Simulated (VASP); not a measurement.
The system is SrTe.

```
CELL_PARAMETERS angstrom
0.00000 3.72483 3.72483
3.72483 0.00000 3.72483
3.72483 3.72483 0.00000
ATOMIC_POSITIONS crystal
Sr 0.00000 0.00000 0.00000
Te 0.25000 0.25000 0.25000
```

The cell was built by a generator and needn't be a form met in nature.

Base run:

| Quantity | Value |
| --- | --- |
| Program | VASP 6.6.1 |
| Functional | HSE06 |
| Potentials or basis | VASP PAW PBE potentials, release 64 (Sr_sv, Te) |
| Cutoff | 520 eV |
| k mesh | 4 × 4 × 4 |
| Occupations | gaussian, width 0.01 eV |
| Spin | no spin polarisation |

Its results: band gap on the k mesh 3.53 eV, indirect (least direct gap 3.65 eV); pressure 0.0 GPa.

Task: The run is repeated on the same cell with these changes: functional from HSE06 to r2SCAN. What comes out?

Result: Band gap on the k mesh 3.23 eV, indirect (least direct gap 3.36 eV); pressure 0.0 GPa.

HSE06 gives the wider gap, since exact exchange removes part of the self-interaction.

Caveats: the PAW data sets were made with another functional, which shifts forces and pressure a little; spin-orbit coupling is left out, which moves the levels of the heavy elements.

A k mesh can miss the band edges.

Wall times with 2 atoms in the input: r2SCAN single point, 58 s; HSE06 single point, 8.1 min. They ran on one MPI rank of Intel Xeon Platinum 8488C (Sapphire Rapids). Launch command: `mpirun -np 1 vasp_std > vasp.out`. The times give a sense of scale, and aren't a controlled comparison. The hosts were shared with other jobs, which can slow a run.
